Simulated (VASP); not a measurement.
Crystal: CuF2.

```xyz
3
Lattice="2.9367 0.0000 0.0000 -1.4683 2.5432 0.0000 0.0000 0.0000 4.7375" Properties=species:S:1:pos:R:3 pbc="T T T"
Cu    0.0000    0.0000    0.0000
F     0.0000    1.6955    1.1938
F     1.4683    0.8477    3.5436
```

The cell comes from a database or a generator and needn't be the stable form of this composition.

Base run:

* Program: VASP 6.6.1
* Functional: PBEsol
* Potentials or basis: VASP PAW PBE potentials, release 64 (Cu, F)
* Cutoff: 520 eV
* k mesh: 7 × 7 × 4
* Occupations: gaussian, width 0.05 eV
* Spin: no spin polarisation
* Hubbard terms: Cu d U = 5 eV

Its results: band gap on the k mesh none (metal or under the smearing width); pressure -6.0 GPa; largest force 1.294 eV/Å.

**Question.** The run is repeated on the same cell with these changes: spin from no spin polarisation to collinear spin, random start; further incar settings from ALGO = Normal; EDIFF = 1e-06; NBANDS = 20 to ALGO = Normal; EDIFF = 1e-07; NBANDS = 24. What comes out?

**Answer.** Band gap on the k mesh none (metal or under the smearing width); pressure -6.7 GPa; net moment -1.00 μB per cell; site moments Cu -0.68; F -0.16 μB; largest force 1.433 eV/Å.

Caveats: the PAW data sets were made with another functional, which shifts forces and pressure a little; an odd number of electrons without spin polarisation forces a metal (some runs); a magnetic or distorted state may lie lower (some runs); U without spin polarisation on a metal has little footing (some runs); a cell with one magnetic atom can't hold antiferromagnetic order, which such compounds often take (some runs).

Of two timed runs behind this (PBEsol+U single point; inputs of 3 atoms), the shorter took 11 s of wall time and the longer 30 s, on one MPI rank of AMD EPYC 9R45 (Zen 5). Launch command: `mpirun -np 1 vasp_std > vasp.out`. The hosts were shared with other jobs.
